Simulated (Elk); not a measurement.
# A metal with nuclear charge 23.60 (V–Cr)

Fractional nuclear charges stand for the mean of neighbouring elements (the virtual-crystal approximation); no such atom exists.

Elk 11.2.3 (with local patches), all-electron APW+lo, PBE, scalar-relativistic bands, R·Kmax = 7.5, lmax = 8, energies extrapolated to zero smearing, Fermi–Dirac smearing of 0.054 eV, spheres of 2.17 bohr, meshes bcc 19×19×19, fcc 19×19×19, hcp 18×18×10; all structures at 10.95 Å³/atom, hcp at c/a = 1.62. For eight real non-magnetic metals such differences agreed with a second LAPW code within 2 meV/atom on the same meshes, but the meshes themselves leave up to 10 meV/atom. N(EF) comes from the interpolated density of states. The volume was set, not relaxed. Ferromagnetic starts of bcc and fcc and hcp fell back to the non-magnetic state.

Antiferromagnetic order, which Cr and Mn prefer near zero pressure, wasn't tried.

```
structure  E − E(bcc, no spin) (meV/atom)  N(EF), interpolated DOS (states/eV/atom)
      bcc                             0.0                                      0.60
      fcc                               ?                                         ?
      hcp                           581.8                                      1.78
```

Problem. Fill in "E − E(bcc, no spin) (meV/atom)" for the row "fcc".

Solution. 531.7.

Problem. Fill in "N(EF), interpolated DOS (states/eV/atom)" for the row "fcc".

Solution. 1.65.

Run times: 3 timed runs behind this needed 12 to 33 s of wall time each, on one thread of Intel Xeon 6975P-C (Granite Rapids). Launch command: `OMP_NUM_THREADS=1 elk`. The hosts were shared, so the times are rough.
